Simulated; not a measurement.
# Ir: a short molecular-dynamics run

A trajectory of Ir, a randomly packed cell with 8 atoms that was not relaxed first: 30 steps of 1 fs at constant energy, with velocities drawn for 900 K.

Program: an electronic-structure code. Level of theory: DFT PBE, plane waves, PAW, scalar-relativistic, no spin polarisation. These are calculated values, not measurements.

### 1 The structure to begin with

The cell holds 8 atoms (Ir8): a = 5.388 Å, b = 5.711 Å, c = 4.240 Å, α = 107.84°, β = 91.23°, γ = 87.80°.

Structure file:

```xyz
8
Lattice="5.3870 -0.1171 -0.0135 0.3377 5.5822 -1.1589 -0.0905 -0.4488 4.2154" Properties=species:S:1:pos:R:3 pbc="T T T"
Ir    5.0501    2.2134    0.5869
Ir    4.0507    2.9361    2.7762
Ir    1.9738    3.1122    1.3340
Ir    5.2314    5.0057    1.8964
Ir    1.5424    1.7362    3.2898
Ir    3.2975    0.7960    1.7051
Ir    1.0140    4.7506   -0.2497
Ir    2.8187    5.0907    2.5419
```

### 2 The run

Contents of input.yaml:

```yaml
crystal:
  lattice:
    - [5.386994, -0.117086, -0.013454]
    - [0.337666, 5.582204, -1.158918]
    - [-0.090486, -0.448758, 4.215434]
  atoms:
    - { symbol: Ir, position: [0.91449, 0.436773, 0.262213] }
    - { symbol: Ir, position: [0.727753, 0.607798, 0.827997] }
    - { symbol: Ir, position: [0.336698, 0.60345, 0.48344] }
    - { symbol: Ir, position: [0.922172, 0.974, 0.720578] }
    - { symbol: Ir, position: [0.276896, 0.388218, 0.888029] }
    - { symbol: Ir, position: [0.60778, 0.192273, 0.45928] }
    - { symbol: Ir, position: [0.13683, 0.868369, 0.179946] }
    - { symbol: Ir, position: [0.475776, 0.992459, 0.877365] }
kpoints:
  mp_grid: { grid: [3, 3, 4] }
magnetization:
  spin_polarized: false
scf:
  occupations: { method: gaussian, width: 0.1 }
hamiltonian:
  pseudopotentials: { kind: paw }
  xc: pbe
basis:
  ecutwfc: 420
md:
  timestep: 1.0
  n_steps: 30
  ensemble: nve
  temperature: 900.0
  initial_velocities: maxwell_boltzmann
  seed: 756960
```

Launch:

```bash
dft run input.yaml --threads 2 --pin off --max-ram 2560MiB --backend cpu --events-out ev --progress --plain --runs-dir out
```

The log of the run:

```text
Warning: md: disabling space-group detection — thermal motion breaks the input geometry's symmetry, so no spatial operation reduces the k-mesh or symmetrises the density; time reversal is kept, so that k and −k are solved as one point where they differ and the mesh holds both, and exact exchange and, on two spinor components, a DFT+U term hold to it where the run has them: on two components no moment then forms, and a state that bears one, which a typed moment (crystal.atoms[].spin; refused beside efield: under a hybrid functional) reaches, can lie lower, under hf by electronvolts; crystal.symmetry.detect: false (a key that needs symmetry detection or time reversal refuses this as the deck is read) with time_reversal: false beside it drops time reversal too
Warning: RAYON_NUM_THREADS=2 ignored (pool sized by the plan → 2); use --threads N
Engine: dft, aarch64-unknown-linux-gnu
Pseudopotentials: kind: paw
Pseudopotential: Ir, paw, valence charge 17, recommended cutoff 420 eV (normal), Ir.paw
Functional definition: PBE
  parameter kappa = 0.804
  parameter beta = 0.06672455060314922
  exchange = pbe_x(kappa = kappa, mu = beta*pi^2/3)
  correlation = pbe_c(beta = beta)
Crystal: 8 atoms, lattice volume = 124.112 Å³
Basis set: ecut = 420 eV, 2411 PW (Γ), exchange–correlation on 80×80×60 points (8 copies of the dense FFT grid, shifted against one another)
Bands: 82, of which v1, the nominal top of the filled ones, is band 68 counted from 1 (67 counted from 0)
Symmetry: 1 space group operations
k-points: 19 of 36 (time reversal used)
Non-local potential: Ir, projectors of the file, l = 0: 3, l = 1: 2, l = 2: 2, l = 3: 1
PAW form: soft (Blöchl's): semilocal exchange-correlation on the pseudo side does not see the compensation charge
PAW one-centre angular grid: Ir, 590 points (default); XC on 64 Gauss nodes
Initial density: superposition of atomic densities (neutral atoms: chi_scale 0, normalization atom), corrected by the library's trained network
Initial wavefunctions: pseudopotential atomic-orbital guess
Functional: x = pbe(κ = 0.804, μ = 0.2195149727645171), c = pbe(β = 0.06672455060314922)
SCF iter   1: F=—  HF=-95475.853574 eV  |F-HF|=—  |Δ(HF+E_count)|=         —  Δρ=1.29e-2  dr2=1.21e-1  ethr=1.77e-3  ⟨swp⟩=5.1  Hψ=5168  notcnv=0  defer=17
preconditioner: auto → Kerker (q_TF=auto, 2.770 Å⁻¹)  [metal: Δε(μ)=0.019 eV  Ē_g=6.682 eV  σ=0.100 eV  W_gap=0.11  n_scr=44 (ndim 8)  ℏωp=28.3 eV  f_vac=0.000  D(μ)=7.50/eV (n_scr^D=72)]
SCF iter   2: F=—  HF=-95475.852703 eV  |F-HF|=—  |Δ(HF+E_count)|=   8.71e-4  Δρ=6.99e-3  dr2=3.63e-2  ethr=8.88e-5  ⟨swp⟩=1.0  Hψ=1805  notcnv=0  defer=17
SCF iter   3: F=—  HF=-95475.853636 eV  |F-HF|=—  |Δ(HF+E_count)|=   9.33e-4  Δρ=7.43e-4  dr2=6.67e-4  ethr=2.67e-5  ⟨swp⟩=2.0  Hψ=2158  notcnv=0  defer=17
SCF iter   4: F=—  HF=-95475.853659 eV  |F-HF|=—  |Δ(HF+E_count)|=   2.25e-5  Δρ=1.45e-4  dr2=5.48e-5  ethr=4.90e-7  ⟨swp⟩=2.3  Hψ=2173  notcnv=0  defer=17
SCF iter   5: F=—  HF=-95475.853643 eV  |F-HF|=—  |Δ(HF+E_count)|=   1.54e-5  Δρ=4.69e-5  dr2=4.71e-6  ethr=4.03e-8  ⟨swp⟩=1.6  Hψ=1837  notcnv=0  defer=17
SCF iter   6: F=—  HF=-95475.853651 eV  |F-HF|=—  |Δ(HF+E_count)|=   7.65e-6  Δρ=1.13e-5  dr2=2.24e-7  ethr=3.46e-9  ⟨swp⟩=2.1  Hψ=2035  notcnv=0  defer=17
SCF iter   7: F=—  HF=-95475.853651 eV  |F-HF|=—  |Δ(HF+E_count)|=   1.00e-8  Δρ=3.05e-6  dr2=1.95e-8  ethr=1.65e-10  ⟨swp⟩=2.0  Hψ=2108  notcnv=0  defer=17
SCF iter   8: F=-95475.853651 eV  HF=-95475.853651 eV  |F-HF|=5.97e-10  |Δ(HF+E_count)|=  1.75e-10  Δρ=7.99e-7  dr2=1.44e-9  ethr=5.88e-12  ⟨swp⟩=4.0  Hψ=4893  notcnv=0
SCF 1 converged in 8 iterations: F = -95475.853651 eV  dr2 = 1.44e-9
md step     0: t =     0.00 fs  T =   900.0 K  F+E_penalty+E_count = -95475.85365104 eV  E_kin = 0.814338 eV  conserved = -95475.03931305 eV  (8 SCF iters)
Initial density: handed on by an earlier stage of this run
Initial wavefunctions: those handed on with the density
iter 1 solved again at ethr=1.43e-7 eV; its pass at ethr=3.10e-3 eV (dr2=1.95e-4 eV) is discarded
SCF iter   1: F=—  HF=-95475.861896 eV  |F-HF|=—  |Δ(HF+E_count)|=         —  Δρ=5.69e-4  dr2=2.12e-4  ethr=1.43e-7  ⟨swp⟩=3.0  Hψ=6898  notcnv=0
preconditioner: auto → Kerker (q_TF=auto, 2.770 Å⁻¹)  [metal: Δε(μ)=0.016 eV  Ē_g=6.681 eV  σ=0.100 eV  W_gap=0.09  n_scr=44 (ndim 8)  ℏωp=28.3 eV  f_vac=0.000  D(μ)=7.57/eV (n_scr^D=74)]
SCF iter   2: F=—  HF=-95475.861870 eV  |F-HF|=—  |Δ(HF+E_count)|=   2.56e-5  Δρ=3.13e-4  dr2=7.40e-5  ethr=1.43e-7  ⟨swp⟩=1.0  Hψ=1558  notcnv=0
SCF iter   3: F=—  HF=-95475.861865 eV  |F-HF|=—  |Δ(HF+E_count)|=   4.79e-6  Δρ=3.30e-5  dr2=1.16e-6  ethr=5.44e-8  ⟨swp⟩=2.1  Hψ=2271  notcnv=0
SCF iter   4: F=—  HF=-95475.861857 eV  |F-HF|=—  |Δ(HF+E_count)|=   8.60e-6  Δρ=6.80e-6  dr2=8.50e-8  ethr=8.52e-10  ⟨swp⟩=2.6  Hψ=2671  notcnv=0
iter 5 did not close the SCF: its close was put off for the readings that it lacked (scf_convergence_deferred on its scf_iter line)
SCF iter   5: F=-95475.861857 eV  HF=-95475.861857 eV  |F-HF|=1.46e-9  |Δ(HF+E_count)|=   1.17e-8  Δρ=2.00e-6  dr2=5.25e-9  ethr=6.25e-11  ⟨swp⟩=2.0  Hψ=2204  notcnv=0
SCF iter   6: F=-95475.861857 eV  HF=-95475.861857 eV  |F-HF|=8.73e-11  |Δ(HF+E_count)|=    0.00e0  Δρ=4.37e-7  dr2=3.28e-10  ethr=3.86e-12  ⟨swp⟩=2.2  Hψ=4745  notcnv=0
SCF 2 converged in 6 iterations: F = -95475.861857 eV  dr2 = 3.28e-10
md step     1: t =     1.00 fs  T =   909.1 K  F+E_penalty+E_count = -95475.86185682 eV  E_kin = 0.822542 eV  conserved = -95475.03931520 eV  (6 SCF iters)
iter 1 solved again at ethr=1.50e-7 eV; its pass at ethr=3.10e-3 eV (dr2=2.03e-4 eV) is discarded
SCF iter   1: F=—  HF=-95475.869502 eV  |F-HF|=—  |Δ(HF+E_count)|=         —  Δρ=5.73e-4  dr2=2.18e-4  ethr=1.50e-7  ⟨swp⟩=3.0  Hψ=6891  notcnv=0
preconditioner: auto → Kerker (q_TF=auto, 2.770 Å⁻¹)  [metal: Δε(μ)=0.012 eV  Ē_g=6.681 eV  σ=0.100 eV  W_gap=0.07  n_scr=44 (ndim 8)  ℏωp=28.3 eV  f_vac=0.000  D(μ)=7.54/eV (n_scr^D=74)]
SCF iter   2: F=—  HF=-95475.869472 eV  |F-HF|=—  |Δ(HF+E_count)|=   2.99e-5  Δρ=3.15e-4  dr2=7.54e-5  ethr=1.50e-7  ⟨swp⟩=1.0  Hψ=1558  notcnv=0
SCF iter   3: F=—  HF=-95475.869468 eV  |F-HF|=—  |Δ(HF+E_count)|=   4.47e-6  Δρ=3.32e-5  dr2=1.23e-6  ethr=5.54e-8  ⟨swp⟩=2.2  Hψ=2233  notcnv=0
SCF iter   4: F=—  HF=-95475.869469 eV  |F-HF|=—  |Δ(HF+E_count)|=   8.63e-7  Δρ=6.71e-6  dr2=8.19e-8  ethr=9.01e-10  ⟨swp⟩=2.5  Hψ=2588  notcnv=0
iter 5 did not close the SCF: its close was put off for the readings that it lacked (scf_convergence_deferred on its scf_iter line)
SCF iter   5: F=-95475.869469 eV  HF=-95475.869469 eV  |F-HF|=1.43e-9  |Δ(HF+E_count)|=   1.05e-8  Δρ=1.98e-6  dr2=5.18e-9  ethr=6.02e-11  ⟨swp⟩=2.0  Hψ=2182  notcnv=0
SCF iter   6: F=-95475.869469 eV  HF=-95475.869469 eV  |F-HF|=1.02e-10  |Δ(HF+E_count)|=  5.82e-11  Δρ=4.36e-7  dr2=3.31e-10  ethr=3.81e-12  ⟨swp⟩=2.2  Hψ=4772  notcnv=0
SCF 3 converged in 6 iterations: F = -95475.869469 eV  dr2 = 3.31e-10
md step     2: t =     2.00 fs  T =   917.5 K  F+E_penalty+E_count = -95475.86946852 eV  E_kin = 0.830152 eV  conserved = -95475.03931670 eV  (6 SCF iters)
iter 1 solved again at ethr=1.62e-7 eV; its pass at ethr=3.10e-3 eV (dr2=2.20e-4 eV) is discarded
SCF iter   1: F=—  HF=-95475.876490 eV  |F-HF|=—  |Δ(HF+E_count)|=         —  Δρ=5.77e-4  dr2=2.22e-4  ethr=1.62e-7  ⟨swp⟩=1.7  Hψ=4521  notcnv=0
preconditioner: auto → Kerker (q_TF=auto, 2.770 Å⁻¹)  [metal: Δε(μ)=0.014 eV  Ē_g=6.685 eV  σ=0.100 eV  W_gap=0.08  n_scr=44 (ndim 8)  ℏωp=28.3 eV  f_vac=0.000  D(μ)=7.52/eV (n_scr^D=72)]
SCF iter   2: F=—  HF=-95475.876460 eV  |F-HF|=—  |Δ(HF+E_count)|=   2.97e-5  Δρ=3.16e-4  dr2=7.63e-5  ethr=1.62e-7  ⟨swp⟩=1.0  Hψ=1558  notcnv=0
SCF iter   3: F=—  HF=-95475.876452 eV  |F-HF|=—  |Δ(HF+E_count)|=   8.17e-6  Δρ=3.27e-5  dr2=1.32e-6  ethr=5.61e-8  ⟨swp⟩=2.2  Hψ=2219  notcnv=0
SCF iter   4: F=—  HF=-95475.876460 eV  |F-HF|=—  |Δ(HF+E_count)|=   7.60e-6  Δρ=6.45e-6  dr2=7.35e-8  ethr=9.74e-10  ⟨swp⟩=2.0  Hψ=2208  notcnv=0
iter 5 did not close the SCF: its close was put off for the readings that it lacked (scf_convergence_deferred on its scf_iter line)
SCF iter   5: F=-95475.876460 eV  HF=-95475.876460 eV  |F-HF|=1.22e-9  |Δ(HF+E_count)|=   7.26e-9  Δρ=1.80e-6  dr2=4.48e-9  ethr=5.41e-11  ⟨swp⟩=2.1  Hψ=2132  notcnv=0
SCF iter   6: F=-95475.876460 eV  HF=-95475.876460 eV  |F-HF|=1.16e-10  |Δ(HF+E_count)|=  1.02e-10  Δρ=4.06e-7  dr2=3.00e-10  ethr=3.29e-12  ⟨swp⟩=2.2  Hψ=4756  notcnv=0
SCF 4 converged in 6 iterations: F = -95475.876460 eV  dr2 = 3.00e-10
md step     3: t =     3.00 fs  T =   925.2 K  F+E_penalty+E_count = -95475.87645968 eV  E_kin = 0.837142 eV  conserved = -95475.03931755 eV  (6 SCF iters)
iter 1 solved again at ethr=1.66e-7 eV; its pass at ethr=3.10e-3 eV (dr2=2.26e-4 eV) is discarded
SCF iter   1: F=—  HF=-95475.882852 eV  |F-HF|=—  |Δ(HF+E_count)|=         —  Δρ=5.82e-4  dr2=2.28e-4  ethr=1.66e-7  ⟨swp⟩=1.7  Hψ=4523  notcnv=0
preconditioner: auto → Kerker (q_TF=auto, 2.770 Å⁻¹)  [metal: Δε(μ)=0.010 eV  Ē_g=6.685 eV  σ=0.100 eV  W_gap=0.06  n_scr=44 (ndim 8)  ℏωp=28.3 eV  f_vac=0.000  D(μ)=7.50/eV (n_scr^D=72)]
SCF iter   2: F=—  HF=-95475.882816 eV  |F-HF|=—  |Δ(HF+E_count)|=   3.57e-5  Δρ=3.18e-4  dr2=7.79e-5  ethr=1.66e-7  ⟨swp⟩=1.0  Hψ=1558  notcnv=0
SCF iter   3: F=—  HF=-95475.882812 eV  |F-HF|=—  |Δ(HF+E_count)|=   3.94e-6  Δρ=3.31e-5  dr2=1.39e-6  ethr=5.73e-8  ⟨swp⟩=2.0  Hψ=2215  notcnv=0
SCF iter   4: F=—  HF=-95475.882814 eV  |F-HF|=—  |Δ(HF+E_count)|=   1.77e-6  Δρ=6.48e-6  dr2=7.38e-8  ethr=1.02e-9  ⟨swp⟩=2.0  Hψ=2217  notcnv=0
iter 5 did not close the SCF: its close was put off for the readings that it lacked (scf_convergence_deferred on its scf_iter line)
SCF iter   5: F=-95475.882814 eV  HF=-95475.882814 eV  |F-HF|=1.28e-9  |Δ(HF+E_count)|=   6.75e-9  Δρ=1.78e-6  dr2=4.51e-9  ethr=5.42e-11  ⟨swp⟩=2.4  Hψ=2240  notcnv=0
SCF iter   6: F=-95475.882814 eV  HF=-95475.882814 eV  |F-HF|=5.82e-11  |Δ(HF+E_count)|=  2.91e-11  Δρ=4.04e-7  dr2=3.00e-10  ethr=3.32e-12  ⟨swp⟩=2.1  Hψ=4746  notcnv=0
SCF 5 converged in 6 iterations: F = -95475.882814 eV  dr2 = 3.00e-10
md step     4: t =     4.00 fs  T =   932.2 K  F+E_penalty+E_count = -95475.88281396 eV  E_kin = 0.843496 eV  conserved = -95475.03931777 eV  (6 SCF iters)
iter 1 solved again at ethr=1.29e-12 eV; its pass at ethr=3.10e-3 eV (dr2=1.75e-9 eV) is discarded
SCF iter   1: F=—  HF=-95475.888520 eV  |F-HF|=—  |Δ(HF+E_count)|=         —  Δρ=1.47e-6  dr2=1.76e-9  ethr=1.29e-12  ⟨swp⟩=2.0  Hψ=5045  notcnv=0  defer=19
preconditioner: auto → Kerker (q_TF=auto, 2.770 Å⁻¹)  [metal: Δε(μ)=0.020 eV  Ē_g=6.687 eV  σ=0.100 eV  W_gap=0.11  n_scr=44 (ndim 8)  ℏωp=28.3 eV  f_vac=0.000  D(μ)=7.48/eV (n_scr^D=72)]
SCF iter   2: F=-95475.888525 eV  HF=-95475.888525 eV  |F-HF|=2.62e-10  |Δ(HF+E_count)|=   4.81e-6  Δρ=7.25e-7  dr2=4.37e-10  ethr=1.29e-12  ⟨swp⟩=3.1  Hψ=4238  notcnv=0
SCF 6 converged in 2 iterations: F = -95475.888525 eV  dr2 = 4.37e-10
md step     5: t =     5.00 fs  T =   938.5 K  F+E_penalty+E_count = -95475.88852492 eV  E_kin = 0.849208 eV  conserved = -95475.03931738 eV  (2 SCF iters)
SCF iter   1: F=—  HF=-95475.893596 eV  |F-HF|=—  |Δ(HF+E_count)|=         —  Δρ=3.10e-6  dr2=7.13e-9  ethr=5.88e-11  ⟨swp⟩=1.0  Hψ=1957  notcnv=0  defer=22
preconditioner: auto → Kerker (q_TF=auto, 2.770 Å⁻¹)  [metal: Δε(μ)=0.025 eV  Ē_g=6.687 eV  σ=0.100 eV  W_gap=0.14  n_scr=44 (ndim 8)  ℏωp=28.3 eV  f_vac=0.000  D(μ)=7.47/eV (n_scr^D=72)]
SCF iter   2: F=-95475.893596 eV  HF=-95475.893596 eV  |F-HF|=1.38e-9  |Δ(HF+E_count)|=  7.42e-10  Δρ=1.66e-6  dr2=2.22e-9  ethr=5.25e-12  ⟨swp⟩=3.0  Hψ=3619  notcnv=0
SCF 7 converged in 2 iterations: F = -95475.893596 eV  dr2 = 2.22e-9
md step     6: t =     6.00 fs  T =   944.1 K  F+E_penalty+E_count = -95475.89359564 eV  E_kin = 0.854279 eV  conserved = -95475.03931642 eV  (2 SCF iters)
SCF iter   1: F=—  HF=-95475.898038 eV  |F-HF|=—  |Δ(HF+E_count)|=         —  Δρ=4.31e-6  dr2=1.56e-8  ethr=5.88e-11  ⟨swp⟩=1.0  Hψ=1957  notcnv=0  defer=24
preconditioner: auto → Kerker (q_TF=auto, 2.770 Å⁻¹)  [metal: Δε(μ)=0.023 eV  Ē_g=6.687 eV  σ=0.100 eV  W_gap=0.13  n_scr=44 (ndim 8)  ℏωp=28.3 eV  f_vac=0.000  D(μ)=7.46/eV (n_scr^D=72)]
SCF iter   2: F=-95475.898038 eV  HF=-95475.898038 eV  |F-HF|=3.42e-9  |Δ(HF+E_count)|=   1.47e-9  Δρ=2.36e-6  dr2=5.38e-9  ethr=5.88e-12  ⟨swp⟩=2.2  Hψ=4738  notcnv=0
SCF 8 converged in 2 iterations: F = -95475.898038 eV  dr2 = 5.38e-9
md step     7: t =     7.00 fs  T =   949.1 K  F+E_penalty+E_count = -95475.89803830 eV  E_kin = 0.858723 eV  conserved = -95475.03931493 eV  (2 SCF iters)
SCF iter   1: F=—  HF=-95475.901874 eV  |F-HF|=—  |Δ(HF+E_count)|=         —  Δρ=3.99e-6  dr2=1.73e-8  ethr=1.15e-10  ⟨swp⟩=1.0  Hψ=1957  notcnv=0  defer=27
preconditioner: auto → Kerker (q_TF=auto, 2.770 Å⁻¹)  [metal: Δε(μ)=0.022 eV  Ē_g=6.688 eV  σ=0.100 eV  W_gap=0.12  n_scr=44 (ndim 8)  ℏωp=28.3 eV  f_vac=0.000  D(μ)=7.46/eV (n_scr^D=72)]
SCF iter   2: F=-95475.901874 eV  HF=-95475.901874 eV  |F-HF|=4.26e-9  |Δ(HF+E_count)|=   1.37e-9  Δρ=2.30e-6  dr2=6.55e-9  ethr=5.88e-12  ⟨swp⟩=2.0  Hψ=4733  notcnv=0
SCF 9 converged in 2 iterations: F = -95475.901874 eV  dr2 = 6.55e-9
md step     8: t =     8.00 fs  T =   953.3 K  F+E_penalty+E_count = -95475.90187357 eV  E_kin = 0.862561 eV  conserved = -95475.03931295 eV  (2 SCF iters)
SCF iter   1: F=—  HF=-95475.905130 eV  |F-HF|=—  |Δ(HF+E_count)|=         —  Δρ=2.84e-6  dr2=1.17e-8  ethr=1.27e-10  ⟨swp⟩=1.0  Hψ=1957  notcnv=0  defer=31
preconditioner: auto → Kerker (q_TF=auto, 2.770 Å⁻¹)  [metal: Δε(μ)=0.021 eV  Ē_g=6.688 eV  σ=0.100 eV  W_gap=0.12  n_scr=44 (ndim 8)  ℏωp=28.3 eV  f_vac=0.000  D(μ)=7.47/eV (n_scr^D=72)]
SCF iter   2: F=-95475.905130 eV  HF=-95475.905130 eV  |F-HF|=3.10e-9  |Δ(HF+E_count)|=  7.86e-10  Δρ=1.68e-6  dr2=4.48e-9  ethr=5.88e-12  ⟨swp⟩=2.0  Hψ=4734  notcnv=0
SCF 10 converged in 2 iterations: F = -95475.905130 eV  dr2 = 4.48e-9
md step     9: t =     9.00 fs  T =   956.9 K  F+E_penalty+E_count = -95475.90513003 eV  E_kin = 0.865820 eV  conserved = -95475.03931051 eV  (2 SCF iters)
iter 1 solved again at ethr=1.89e-7 eV; its pass at ethr=3.10e-3 eV (dr2=2.57e-4 eV) is discarded
SCF iter   1: F=—  HF=-95475.907899 eV  |F-HF|=—  |Δ(HF+E_count)|=         —  Δρ=6.02e-4  dr2=2.58e-4  ethr=1.89e-7  ⟨swp⟩=1.7  Hψ=4570  notcnv=0
preconditioner: auto → Kerker (q_TF=auto, 2.770 Å⁻¹)  [metal: Δε(μ)=0.021 eV  Ē_g=6.687 eV  σ=0.100 eV  W_gap=0.11  n_scr=44 (ndim 8)  ℏωp=28.3 eV  f_vac=0.000  D(μ)=7.49/eV (n_scr^D=72)]
SCF iter   2: F=—  HF=-95475.907869 eV  |F-HF|=—  |Δ(HF+E_count)|=   2.97e-5  Δρ=3.27e-4  dr2=8.66e-5  ethr=1.89e-7  ⟨swp⟩=1.0  Hψ=1558  notcnv=0
SCF iter   3: F=—  HF=-95475.907857 eV  |F-HF|=—  |Δ(HF+E_count)|=   1.17e-5  Δρ=3.47e-5  dr2=1.73e-6  ethr=6.37e-8  ⟨swp⟩=2.0  Hψ=2140  notcnv=0
SCF iter   4: F=—  HF=-95475.907843 eV  |F-HF|=—  |Δ(HF+E_count)|=   1.40e-5  Δρ=6.93e-6  dr2=8.76e-8  ethr=1.27e-9  ⟨swp⟩=2.0  Hψ=2230  notcnv=0
iter 5 did not close the SCF: its close was put off for the readings that it lacked (scf_convergence_deferred on its scf_iter line)
SCF iter   5: F=-95475.907843 eV  HF=-95475.907843 eV  |F-HF|=1.78e-9  |Δ(HF+E_count)|=   7.28e-9  Δρ=1.77e-6  dr2=5.02e-9  ethr=6.44e-11  ⟨swp⟩=2.5  Hψ=2231  notcnv=0
SCF iter   6: F=-95475.907843 eV  HF=-95475.907843 eV  |F-HF|=1.31e-10  |Δ(HF+E_count)|=  2.91e-11  Δρ=4.08e-7  dr2=3.02e-10  ethr=3.69e-12  ⟨swp⟩=2.1  Hψ=4876  notcnv=0
SCF 11 converged in 6 iterations: F = -95475.907843 eV  dr2 = 3.02e-10
md step    10: t =    10.00 fs  T =   959.9 K  F+E_penalty+E_count = -95475.90784349 eV  E_kin = 0.868536 eV  conserved = -95475.03930764 eV  (6 SCF iters)
SCF iter   1: F=—  HF=-95475.910056 eV  |F-HF|=—  |Δ(HF+E_count)|=         —  Δρ=3.08e-6  dr2=1.55e-8  ethr=8.58e-11  ⟨swp⟩=1.4  Hψ=2117  notcnv=0  defer=33
```

[end of part 1 of 2]

Cost: the run behind this (8 atoms in its input) took 4.6 min on 2 threads of Arm Neoverse N1, with a peak memory of 0.6 GiB. The host was shared with other jobs. The program was a development build.
